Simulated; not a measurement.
## PtSe in the zincblende structure

Level of theory: DFT, PBE, scalar-relativistic, collinear spin; plane waves to 420 eV with PAW datasets, 10×10×10 k-mesh, Gaussian smearing of 0.05 eV. The datasets are the program's generated set soft_2.

```
Pt Se
1.0
     0.00000    2.84827    2.84827
     2.84827    0.00000    2.84827
     2.84827    2.84827    0.00000
Pt Se
1 1
Cartesian
  0.0000 0.0000 0.0000
  1.4241 1.4241 1.4241
```

This is a trial structure made by placing the elements on a prototype's sites, so it needn't be the stable form.

Magnetic state: non-magnetic, site spin moments none.

The geometry was relaxed with PBE and stays fixed; the gap of the first row includes a band path, the others are on their meshes. A negative pressure means that the level wants a smaller cell.

```
 level            k-mesh  gap (eV)  P (GPa)  rough cost (core-min)
   PBE          10×10×10     metal      0.0                      –
PBEsol          10×10×10     metal     -4.5                      –
r²SCAN  10×10×10, 500 eV     metal     -3.0                    0.7
```

(1) Give the gap and the pressure for PBE with spin–orbit coupling, moments started along [001] (10×10×10).

(2) What do the gap and the pressure become under LDA (10×10×10)?

Answers:

(1) Gap zero (metallic), pressure 0.1 GPa; cost about 2.5 core-minutes.

(2) Gap zero (metallic), pressure -6.8 GPa.

**Reading the ladder.**

To first order a pressure P at this geometry moves the equilibrium volume by ΔV/V ≈ P/B0, with B0 = 97 GPa from PBE's equation of state: r²SCAN −2.97/96.8 = −3.1 %, about 22.4 Å³/atom; PBEsol −4.52/96.8 = −4.7 %, about 22.0 Å³/atom; LDA −6.82/96.8 = −7.1 %, about 21.5 Å³/atom (from 23.11). These are estimates, not relaxations, and those over 6 % overshoot where the cell shrinks, since it stiffens.

The pressures rise from LDA over PBEsol to PBE. The gradient terms favour an uneven density and so weaken the binding; PBEsol's are smaller than PBE's, and LDA has none.

Pressures are a third of the stress tensor's trace; costs are rough, on shared cores (Arm Neoverse V2).
